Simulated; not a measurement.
Theory: DFT PBE, scalar-relativistic, plane waves, PAW. All cells share a 420 eV cutoff and Γ-centred k meshes spaced at most about 0.3 Å⁻¹ (about 0.25 or finer for metals, 2π included). No spin polarisation in the final relaxations.

These are static total energies at zero pressure. All come from trial cells, and lower structures may exist.

Question: These unrelaxed guesses for In2GaN3 are each relaxed within their symmetry. Order them by the energy at which they end, lowest first.
A.

```
In Ga N
1.0
    -1.80873    1.80873    7.67380
     1.80873   -1.80873    7.67380
     1.80873    1.80873   -7.67380
In Ga N
2 1 3
Direct
  0.33333 0.33333 0.00000
  0.66667 0.66667 0.00000
  0.00000 0.00000 0.00000
  0.25000 0.75000 0.50000
  0.58333 0.08333 0.50000
  0.91667 0.41667 0.50000
```

B.

```
In Ga N
1.0
     3.61746    0.00000    0.00000
    -1.80873    3.13281    0.00000
     0.00000    0.00000    8.86094
In Ga N
2 1 3
Direct
  0.33333 0.66667 0.16667
  0.66667 0.33333 0.83333
  0.00000 0.00000 0.50000
  0.33333 0.66667 0.66667
  0.66667 0.33333 0.33333
  0.00000 0.00000 0.00000
```

Answer: A (ends in I-4m2, 0 meV/atom), B (ends in P-3m1, 0.31 eV/atom).

Cells relaxed within their symmetry can be saddle points. Some types were kept out of the candidates beforehand, so the set may lack a known form.

Cost: of two of the runs behind this (PBE cell relaxation; inputs of 6 atoms), the shorter needed 1.7 min of wall time and the longer 15 min, on one thread of AMD EPYC 7571. Launch command: `dft run input.yaml --threads 1 --pin off --max-ram 2560MiB --backend cpu --events-out ev --progress --plain --runs-dir out`. The hosts were shared, so the times are rough. The program was a development build.
